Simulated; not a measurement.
## Is this WO3 structure stable?

It was reached by relaxing an invented guess, and it needn't be the stable form of this composition.

Theory: DFT PBE, scalar-relativistic, plane waves, PAW. Settings of the last relaxation (16-atom cell): 420 eV, 4×4×4 k points, Gaussian smearing of 0.02 eV, no spin polarisation.

```
W O
1.0
     6.13912    0.00000    0.00000
     0.00000    6.13912    0.00000
     0.00000    0.00000    6.13912
W O
4 12
Direct
  0.40996 0.59004 0.09004
  0.90996 0.90996 0.90996
  0.59004 0.09004 0.40996
  0.09004 0.40996 0.59004
  0.15863 0.80478 0.03010
  0.65863 0.69522 0.96990
  0.53010 0.34137 0.19522
  0.46990 0.84137 0.30478
  0.30478 0.46990 0.84137
  0.19522 0.53010 0.34137
  0.69522 0.96990 0.65863
  0.80478 0.03010 0.15863
  0.96990 0.65863 0.69522
  0.03010 0.15863 0.80478
  0.34137 0.19522 0.53010
  0.84137 0.30478 0.46990
```

Formation energies are uncorrected and refer to the elements' standard structures at the same level (O₂ as a molecule).

Question: These tests were run: energy against the elements; phonons at Γ. What do they show?

Answer:

| test | result |
| --- | --- |
| energy against the elements | −2.092 eV/atom |
| phonons at Γ | lowest optical mode 61 cm⁻¹ |

It fails none of these tests. Other phases of the system weren't compared here, so this isn't yet thermodynamic stability. Phonons away from Γ weren't computed.

These runs have no spin–orbit coupling, which can matter for W. The run for the phonons used a 4×4×4 k mesh.

Wall-clock times, where recorded: PBE single point (16 atoms), 9.5 s; PBE cell relaxation (16 atoms), 78 s; PBE phonon run, 15 min. They ran on one thread of Intel Xeon Platinum 8375C (Ice Lake). Launch command: `dft run input.yaml --threads 1 --pin off --max-ram 2560MiB --backend cpu --events-out ev --progress --plain --runs-dir out`. The times give a sense of scale, and aren't a controlled comparison. The hosts were shared with other jobs. The program was a development build.
